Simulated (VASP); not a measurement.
# AgCl: RPA energy, by functional

AgCl, Fm-3m (no. 225), 2 atoms in the cell.

| Functional | RPA correlation energy, extrapolated (eV) | RPA correlation energy without the interpolated long-wave part (eV) | Correlation energy at the largest cutoff (eV) | Total energy with exact exchange and no correlation (eV) | Total energy in the RPA (eV) | Time (s) |
|---|---|---|---|---|---|---|
| PBE | -24.664 | -24.484 | -22.924 | -10.242 | -34.906 | 56 |
| PBEsol | -24.804 | -24.618 | -23.076 | -10.083 | -34.887 | 53 |
| r2SCAN | -23.666 | -23.500 | -21.988 | -10.564 | -34.230 | 65 |
| HSE06 | -22.898 | -22.746 | -21.235 | -10.739 | -33.638 | 158 |
| PBE0 | -22.524 | -22.375 | -20.879 | -10.730 | -33.254 | 134 |
| HF | -18.128 | -18.030 | -16.694 | -11.201 | -29.328 | 110 |

Limits: The cell's absolute correlation energy isn't converged; only differences at like settings carry meaning.

## Input of the first row

INCAR.step1:
```
ISMEAR = 0
SIGMA = 0.05
EDIFF = 1E-8
PREC = Accurate
LASPH = True
LREAL = False
LCHARG = False
ENCUT = 300
GGA = PE
LWAVE = True
ALGO = Normal
```

INCAR.step2:
```
ISMEAR = 0
SIGMA = 0.05
EDIFF = 1E-8
PREC = Accurate
LASPH = True
LREAL = False
LCHARG = False
ENCUT = 300
GGA = PE
ALGO = Eigenval
NELM = 1
LWAVE = False
PRECFOCK = Fast
LHFCALC = True
AEXX = 1.0
ALDAC = 0.0
AGGAC = 0.0
HFRCUT = -1
```

INCAR.step3:
```
ISMEAR = 0
SIGMA = 0.05
EDIFF = 1E-8
PREC = Accurate
LASPH = True
LREAL = False
LCHARG = False
ENCUT = 300
GGA = PE
ALGO = Exact
NELM = 1
NBANDS = 531
LWAVE = True
```

INCAR.step4:
```
ISMEAR = 0
SIGMA = 0.05
EDIFF = 1E-8
PREC = Accurate
LASPH = True
LREAL = False
LCHARG = False
ENCUT = 300
GGA = PE
ALGO = ACFDT
NOMEGA = 12
NBANDS = 532
LWAVE = False
PRECFOCK = Fast
ESF_SPLINES = True
```

KPOINTS:
```
k-points
0
Gamma
  3 3 3
```

POSCAR:
```
AgCl
1.0
    0.0000000000      2.7350000000      2.7350000000
    2.7350000000      0.0000000000      2.7350000000
    2.7350000000      2.7350000000      0.0000000000
Ag Cl
1 1
Direct
    0.0000000000      0.0000000000      0.0000000000
    0.5000000000      0.5000000000      0.5000000000
```

Commands (each step's output is kept before the next begins):
```
cat potpaw_PBE.64/Ag_GW/POTCAR potpaw_PBE.64/Cl_GW/POTCAR > POTCAR
cp INCAR.step1 INCAR
mpirun -np 4 vasp_std > vasp.out
cp INCAR.step2 INCAR
mpirun -np 4 vasp_std > vasp.out
cp INCAR.step3 INCAR
mpirun -np 4 vasp_std > vasp.out
cp INCAR.step4 INCAR
mpirun -np 4 vasp_std > vasp.out
```

Changes of row 3 against the first:
```
(steps 1 and 3)
- GGA = PE
+ METAGGA = R2SCAN
+ LMIXTAU = True
```

VASP 6.6.1 took 56 s on 4 cores (Intel Xeon Platinum 8259CL @ 2.50GHz (Skylake/Cascade Lake)), a shared host.
